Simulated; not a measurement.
## Cs3Bi (BiF3 type) from LDA to hybrids

All numbers come from a PAW code. All values are calculated for a non-magnetic cell, which may be hypothetical.

Structure: Cs3Bi in the BiF3 structure, at its r2SCAN minimum. Space group Fm-3m (No. 225), cubic; a = 9.360 Å in the conventional setting, 51.26 Å³ an atom. Around Cs lie 4 Cs at 4.05 Å and 4 Bi at 4.05 Å; around Cs lie 8 Cs at 4.05 Å; around Bi lie 8 Cs at 4.05 Å.

```
CELL_PARAMETERS angstrom
0.00000 4.68023 4.68023
4.68023 0.00000 4.68023
4.68023 4.68023 0.00000
ATOMIC_POSITIONS crystal
Cs 0.25000 0.25000 0.25000
Cs 0.75000 0.75000 0.75000
Cs 0.50000 0.50000 0.50000
Bi 0.00000 0.00000 0.00000
```

Relaxed lattice by functional, symmetry kept:

| functional | k mesh | a (Å) | volume (Å³/atom) |
| --- | --- | --- | --- |
| PBE | 4×4×4 | 9.507 | 53.70 |
| r2SCAN | 4×4×4 | 9.360 | 51.26 |
| PBEsol | 4×4×4 | 9.181 | 48.36 |
| LDA | 4×4×4 | 8.950 | 44.81 |
| HSE06 | 4×4×4 | 9.416 | 52.17 |

On this one geometry the levels give:
```csv
level,k mesh,gap (eV),kind,edges,least direct gap (eV),rough cost
LDA,6×6×6,0.13,indirect,X → Γ,0.52,4 core-seconds
PBE,6×6×6,0.33,indirect,X → Γ,0.71,7 core-seconds
PBE+SOC,6×6×6,none (overlap 0.03),–,–,–,30 core-seconds
r2SCAN,6×6×6,0.81,indirect,X → Γ,1.20,9 core-seconds
HSE06,4×4×4,0.80,indirect,X → Γ,1.19,4 core-minutes
DDH-PBE0,4×4×4,0.78,indirect,X → Γ,1.17,4 core-minutes
PBE0,4×4×4,1.36,indirect,X → Γ,1.76,4 core-minutes
"G0W0@PBE (612 empty bands, 120 eV, 4×4×4)",4×4×4,0.91,–,X → Γ (mesh),–,8 core-minutes
```
PBE, PBE+SOC: smearing of 0.02 eV; the others have fixed occupations.
Wave cutoffs: 420 eV, 500 eV (r2SCAN). Set aside, since their points miss a band edge that the other levels read or their mesh is too coarse: LC-ωPBE.
The G0W0 gap is PBE's gap over the path plus the quasiparticle shift read on the mesh. The G0W0 figures hold for the stated bands, cutoff and mesh and aren't extrapolated.
Costs come from shared machines and give only the order; PBE's includes the band path. The runs had 2 threads of Intel(R) Xeon(R) 6975P-C (Granite Rapids), on a shared host.

HSE06 gives an indirect gap of 0.80 eV, from X to Γ; the least direct gap is 1.19 eV at Γ. Spin-orbit coupling changes the PBE gap by -0.36 eV, and no gap is left.

Taking G0W0@PBE (612 empty bands, 120 eV, 4×4×4), 0.91 eV, as the yardstick (a computed one, not at the basis limit), r2SCAN comes nearest, -0.10 eV off; G0W0 itself took about 60 times r2SCAN's cost. The others: HSE06 -0.11, DDH-PBE0 -0.13, PBE0 +0.45, PBE -0.58, LDA -0.78 eV. The yardstick's own error is a tenth of an eV or more. r2SCAN covers 102 % of the step from PBE to HSE06, while HSE06 needs about 26 times r2SCAN's cost (on a coarser mesh). Spin-orbit coupling moves the least or the direct gap by up to 0.36 eV, so it has to be included where a tenth of an eV counts. The levels disagree on the kind of gap: indirect with LDA, PBE, r2SCAN, HSE06, DDH-PBE0, PBE0; no gap with PBE+SOC.

Only the levels marked +SOC include spin-orbit coupling.

Gaps or overlaps of about a tenth of an eV are at the limit of these meshes: between the points read a gap can be smaller or closed.

The meshes of the hybrids are coarse, so their gaps aren't converged to the digits shown.
